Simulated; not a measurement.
Orbital character of the bands of BaF2

```
Ba F
1.0
     4.20259    0.00000    0.00000
    -2.10130    3.63955    0.00000
     0.00000    0.00000    5.40998
Ba F
1 2
Direct
  0.00000 0.00000 0.00000
  0.33333 0.66667 0.18130
  0.66667 0.33333 0.81870
```

Atoms are numbered in the order listed.

Conventional cell: a = 4.203 Å, b = 4.203 Å, c = 5.410 Å, α = 90.00°, β = 90.00°, γ = 120.00°. Around Ba (atom 1) lie 6 F at 2.62 Å. F (atom 2) has 3 Ba at 2.62 Å as nearest neighbours.

The structure comes from a relaxation in the same program, started in the CdI2 type, and has space group P-3m1. Whether it is a known phase or the ground state wasn't checked.

Spin–orbit coupling is left out, though it moves levels of the heavy atoms by tenths of an eV or more.

The calculation used an electronic-structure code, DFT, PBE, all-electron LAPW, scalar-relativistic.

Sampling and basis: a Γ-centred 12×12×7 k mesh, Fermi–Dirac smearing of 0.08 eV, basis error target 0.5 meV/atom, no spin polarisation.

Weights are projections on a minimal set of Löwdin-orthogonalised atomic shells, summed over atoms of an element; the rest lies outside that basis, and weights on diffuse cation s shells are inflated where empty shells are missing from it. Energies are in eV from the valence-band top.

Points: H (0.333, 0.333, 0.500), M (0.500, 0.000, 0.000).

```
           state             character
     H, -8.50 eV            Ba 5p 97 %
H, -8.34 eV (×2)                     ?
     H, -0.78 eV  F 2p 95 %, Ba 6s 4 %
H, -0.35 eV (×2)  F 2p 92 %, Ba 5p 6 %
H, -0.26 eV (×2)             F 2p 98 %
     H, -0.12 eV                     ?
     M, -8.55 eV  Ba 5p 95 %, F 2p 5 %
     M, -8.40 eV  Ba 5p 93 %, F 2p 7 %
     M, -8.13 eV                     ?
     M, -0.99 eV  F 2p 92 %, Ba 6s 5 %
     M, -0.68 eV             F 2p 97 %
     M, -0.26 eV             F 2p 98 %
     M, -0.21 eV             F 2p 98 %
     M, -0.09 eV                     ?
     M, -0.04 eV  F 2p 92 %, Ba 5p 7 %
```

Fill in "character" for the row "M, -0.09 eV".

F 2p 94 %, Ba 5p 5 %.

Give the missing entry: row "M, -8.13 eV", column "character".

Ba 5p 95 %.

Give the missing entry: row "H, -8.34 eV (×2)", column "character".

Ba 5p 92 %, F 2p 6 %.

Fill in "character" for the row "H, -0.12 eV".

F 2p 96 %.

Timing: the run behind this (3 atoms in its input) took 75 s of wall time on one thread (processor not recorded). The program was a development build.
